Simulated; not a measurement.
input.yaml

```yaml
crystal:
  lattice:
    - [0.0, 2.722727738, 2.722727738]
    - [2.722727738, 0.0, 2.722727738]
    - [2.722727738, 2.722727738, 0.0]
  atoms:
    - { symbol: Si, position: [0.5, 0.5, 0.5] }
    - { symbol: Si, position: [0.75, 0.75, 0.75] }
hamiltonian:
  xc: r2scan
  pseudopotentials:
    kind: paw
    paw:
      Si: "pseudopotentials/Si.paw"
basis:
  ecutwfc: 500
  fft_grid_basis: typed
kpoints:
  mp_grid: { grid: [10, 10, 10], shift: [0, 0, 0] }
magnetization:
  spin_polarized: false
scf:
  occupations: { method: fermi_dirac, width: 0.2 }
  lower_state_search: "off"
output:
  stress: true
```

Output

```
Engine: dft, x86_64-unknown-linux-gnu
Pseudopotentials: kind: paw
Pseudopotential: Si, paw, valence charge 4, recommended cutoff 500 eV (meta_gga) 
Functional definition: r2SCAN
  parameter k0 = 0.174
  parameter k1 = 0.065
  parameter a1 = 4.9479
  exchange = r2scan_x(k0 = k0, k1 = k1, a1 = a1)
  correlation = r2scan_c
Crystal: 2 atoms, lattice volume = 40.369 Å³
Basis set: ecut = 500 eV, 965 PW (Γ), exchange–correlation on 120×120×120 points (64 copies of the dense FFT grid, shifted against one another)
Bands: 8, of which v1, the nominal top of the filled ones, is band 4 counted from 1 (3 counted from 0)
Symmetry: 48 space group operations
Space group: Fd-3m (ITA 227), of the structure as read, at distance tolerance 3.4e-5 Å
k-points: 47 of 1000
Non-local potential: Si, projectors of the file, l = 0: 2, l = 1: 2, l = 2: 2
PAW form: soft (Blöchl's): semilocal exchange-correlation on the pseudo side does not see the compensation charge
PAW frozen core: Si, regenerated for the run's functional (the file was generated under x = pbe(κ = 0.804, μ = 0.2195149727645171), c = pbe(β = 0.06672455060314922))
PAW one-centre angular grid: Si, 302 points (default); XC on 160 Gauss nodes
Initial density: superposition of atomic densities (neutral atoms: chi_scale 0, normalization atom), corrected by the library's trained network
Initial wavefunctions: pseudopotential atomic-orbital guess
Functional: x = r2scan, c = r2scan; τ floored in thin density (d = 2e-4 eV/Å³)
SCF iter   1: F=-1278.134075 eV  HF=-1278.120267 eV  |F-HF|=1.38e-2  |Δ(HF+E_count)|=         —  Δρ=3.10e-3  dr2=3.20e-3  dr2_τ=1.21e-2  ethr=1.77e-3  ⟨swp⟩=5.3  Hψ=3195  notcnv=0
SCF iter   2: F=-1278.135003 eV  HF=-1278.135090 eV  |F-HF|=8.66e-5  |Δ(HF+E_count)|=   1.48e-2  Δρ=1.79e-3  dr2=8.98e-4  dr2_τ=4.68e-6  ethr=4.00e-5  ⟨swp⟩=2.0  Hψ=946  notcnv=0
SCF iter   3: F=-1278.135043 eV  HF=-1278.135036 eV  |F-HF|=6.71e-6  |Δ(HF+E_count)|=   5.39e-5  Δρ=1.74e-4  dr2=7.21e-6  dr2_τ=4.97e-7  ethr=1.12e-5  ⟨swp⟩=2.0  Hψ=505  notcnv=0
SCF iter   4: F=-1278.135044 eV  HF=-1278.135043 eV  |F-HF|=5.12e-7  |Δ(HF+E_count)|=   7.47e-6  Δρ=3.90e-5  dr2=2.02e-7  dr2_τ=4.09e-9  ethr=9.01e-8  ⟨swp⟩=2.5  Hψ=579  notcnv=0
iter 5 did not close the SCF: its close was put off for the readings that it lacked (scf_convergence_deferred on its scf_iter line)
SCF iter   5: F=-1278.135044 eV  HF=-1278.135044 eV  |F-HF|=1.06e-8  |Δ(HF+E_count)|=   5.52e-7  Δρ=8.46e-6  dr2=1.55e-8  dr2_τ=1.53e-10  ethr=2.53e-9  ⟨swp⟩=2.0  Hψ=567  notcnv=0
SCF iter   6: F=-1278.135044 eV  HF=-1278.135044 eV  |F-HF|=6.28e-11  |Δ(HF+E_count)|=   1.22e-8  Δρ=7.00e-7  dr2=1.03e-10  dr2_τ=5.73e-13  ethr=1.94e-10  ⟨swp⟩=2.0  Hψ=1312  notcnv=0
SCF 1 converged in 6 iterations: F = -1278.135044 eV  dr2 = 1.03e-10
SCF converged after 6 iterations
Free energy (F): -1278.135044 eV
Harris-Foulkes:  -1278.135044 eV  (|F-HF|=6.28e-11)
Internal energy: -1278.125375 eV  (E = F + TS)
E sigma→0 (E₀):  -1278.130209 eV
Entropy (-TS):   -0.009670 eV (-4.835 meV/atom)
Fermi energy:    6.429055 eV
--- Per-component energies (eV) ---
  E_band       = 6.364520
  E_kinetic    = 80.763891
  E_local      = -53.785211  (includes V_loc(G=0)·N_el)
  E_nonlocal   = 49.983689
  E_hartree    = 14.974125
  E_xc         = -102.990968
  E_vxc        = -99.460344  (∫ρ·V_xc dr)
  E_paw        = -1039.005479  (= ΣΔE_a)
  E_vpaw       = -4.978379  (= ΣTr[D̂ρ^β])
  E_aug_tail   = 0.000009  (compensation charges beyond the density's cutoff)
  E_vtau       = 3.892610  (kinetic-family band-sum trace: ∫τ·v_τ [+ j·A + Jᵃ·Aᵃ] dr)
  E_ewald      = -227.912563
  E_core_change = -0.152866  (= ΣΔE_core)
  E_smearing   = -0.009670  (= −TS)
  E_closure    = 0.000000  (closes the sum)
  Σ components = -1278.135044   (vs F -1278.135044, Δ=0.00e0)
--- Stress (GPa, compression-positive) ---
       -0.093342       0.000000      -0.000000
        0.000000      -0.093342      -0.000000
       -0.000000       0.000000      -0.093342
  P = ⅓ Tr σ = -0.0933 GPa (-0.933 kbar)
```

Command:

```sh
dft run input.yaml --threads 2 --pin off --max-ram 5120MiB --backend cpu --events-out ev --progress --plain --runs-dir out
```

On 2 threads of Intel(R) Xeon(R) 6975P-C (Granite Rapids) (shared host) this took about 0.79 s of wall time and 1.4 s of CPU time, with 0.46 GiB at the peak.
